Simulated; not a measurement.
A run on AlBSb2, ordered on the zincblende lattice (Pmn2_1) with 8 atoms a cell left the output below. The cell was relaxed beforehand with r2SCAN.

Structure:
```
CELL_PARAMETERS angstrom
3.99995 0.00000 0.00000
0.00000 8.18559 0.00000
0.00000 0.00000 5.70475
ATOMIC_POSITIONS crystal
B 0.00000 0.60369 0.00607
Sb 0.50000 0.60186 0.78160
B 0.50000 0.39631 0.50607
Sb 0.00000 0.39814 0.28160
Al 0.00000 0.13545 0.00166
Sb 0.50000 0.15461 0.71066
Al 0.50000 0.86455 0.50166
Sb 0.00000 0.84539 0.21066
```

Abridged output:
```
scf.n_extra_bands = 6 over 36 filled bands (N_el = 72.0): the run solves 42 bands
Pseudopotential: B, paw, valence charge 3, recommended cutoff 500 eV
Pseudopotential: Sb, paw, valence charge 15, recommended cutoff 500 eV
Pseudopotential: Al, paw, valence charge 3, recommended cutoff 500 eV
Crystal: 8 atoms, lattice volume = 186.785 Å³
Basis set: ecut = 500 eV, 4771 PW (Γ)
Symmetry: 4 space group operations
Space group: Pmn21 (ITA 31)
k-points: 36 of 96 (time reversal used)
preconditioner: auto → Resta (q_TF=auto, 2.328 Å⁻¹)  ε∞=4.7  [insulator: Δε(μ)=0.465 eV  ℏωp=15.4 eV]
Free energy (F): -27389.197494 eV
Fermi energy:    8.372260 eV
--- Per-component energies (eV) ---
  E_band       = -776.002768
  E_kinetic    = 961.389728
  E_local      = -7360.476454
  E_nonlocal   = 1502.659446
  E_hartree    = 3346.342873
  E_xc         = -641.350787
  E_vxc        = -548.581997
  E_paw        = -19523.484004
  E_vpaw       = -2056.718603
  E_vtau       = 33.046067
  E_ewald      = -5676.145337
  E_core_change = 1.867048
--- Forces (eV/Å), atoms counted from 1 ---
  atom   1  B       0.00000      0.00148    -0.00279
  atom   2  Sb      0.00000      0.00395      0.00128
  atom   3  B       0.00000    -0.00148    -0.00279
  atom   4  Sb      0.00000    -0.00395      0.00128
  atom   5  Al      0.00000    -0.00152    -0.00044
  atom   6  Sb      0.00000    -0.00191      0.00195
  atom   7  Al      0.00000      0.00152    -0.00044
  atom   8  Sb      0.00000      0.00191      0.00195
--- Stress (GPa, compression-positive) ---
        0.040740       0.000000       0.000000
        0.000000      -0.020065       0.000000
        0.000000       0.000000       0.004024
  P = ⅓ Tr σ = 0.0082 GPa (0.082 kbar)
--- Band table (eV; the first three rows and the last of 36) ---
  k-point 0: bands = […, 5.1058, 6.3921, 7.1083, 7.8599, 7.9450, 8.3723, 8.9046, 9.0549, 9.5489, 10.4244, …]
  k-point 1: bands = […, 5.6747, 6.2050, 6.3920, 7.1577, 7.1886, 7.8117, 8.8742, 9.6007, 9.6029, 10.6120, …]
  k-point 2: bands = […, 5.7612, 5.7612, 6.7458, 6.7458, 7.3792, 7.3792, 8.9228, 8.9228, 10.2257, 10.2257, …]
  k-point 35: bands = […, 4.5098, 4.5098, 5.7278, 5.7278, 5.8570, 5.8570, 10.6726, 10.6726, 10.9172, 10.9172, …]
```

Levels at the listed points, from bands.tsv (eV from the Fermi energy, bands near the gap, counted from 0):
```tsv
# k_distance	band_31	band_32	band_33	band_34	band_35	band_36	band_37	band_38	band_39
# fermi_ev = 8.372260
# [0, 0, 0] at k_distance = 0.000000
# [0.5, 0, 0] at k_distance = 0.785408
# [0.5, 0.5, 0] at k_distance = 1.169203
# [0, 0.5, 0] at k_distance = 1.954611
# [0, 0, 0.5] at k_distance = 2.625854
# [0.5, 0, 0.5] at k_distance = 3.411262
# [0.5, 0.5, 0.5] at k_distance = 3.795058
# [0, 0.5, 0.5] at k_distance = 4.580466
# [0, 0, 0.15625] at k_distance = 5.119576
# levels_relative_to = fermi_ev
0.000	-1.980	-1.264	-0.512	-0.427	0.000	0.532	0.683	1.177	2.052
0.785	-3.390	-3.242	-3.242	-1.796	-1.796	0.807	0.807	0.914	0.914
1.169	-3.614	-3.274	-3.274	-2.778	-2.778	1.599	1.599	2.307	2.307
1.955	-2.398	-2.231	-1.677	-0.774	-0.104	0.744	1.329	2.266	2.384
2.626	-2.611	-1.626	-1.626	-0.993	-0.993	0.551	0.551	1.853	1.853
3.411	-4.137	-1.760	-1.760	-1.720	-1.720	0.989	0.989	3.107	3.107
3.795	-3.862	-2.644	-2.644	-2.515	-2.515	2.300	2.300	2.545	2.545
4.580	-2.791	-1.846	-1.846	-1.081	-1.081	1.394	1.394	2.815	2.815
5.120	-2.045	-1.231	-1.213	-0.840	-0.287	0.469	0.949	1.498	1.965
```
In order the rows are Γ, X, S, Y, Z, U, R, T, Γ–Z (0.31).

Problem. Which of these blocks stood in the input: relax, gw, phonons, dielectric, magnetization (spin_orbit)?

Solution. None of them. A single point prints forces and stress when the output block asks for them.

Problem. Which k mesh was typed?

Solution. 6×4×4, Γ-centred. Other answers can fit too; this one was computed.

Problem. How were the bands filled?

Solution. Fixed occupations.

Problem. Which functional?

Solution. r2SCAN. The term E_vtau belongs to a meta-GGA, which reads the kinetic-energy density. The stress vanishes on a cell relaxed with r2SCAN. The lines shown narrow the functional down without fixing it; this is the one that was run.

Command: `dft run input.yaml --threads 4 --pin off --max-ram 6451MiB --backend cpu --events-out ev --progress --plain --runs-dir out`. It took 18 s on 4 threads of Arm Neoverse V1 (shared host); peak host memory 0.88 GiB.

No spin polarisation and no zero-point or thermal motion; the cell was built from a prototype and may be hypothetical.

Spin-orbit coupling is left out, which matters wherever the heavy atoms make up the band edges.
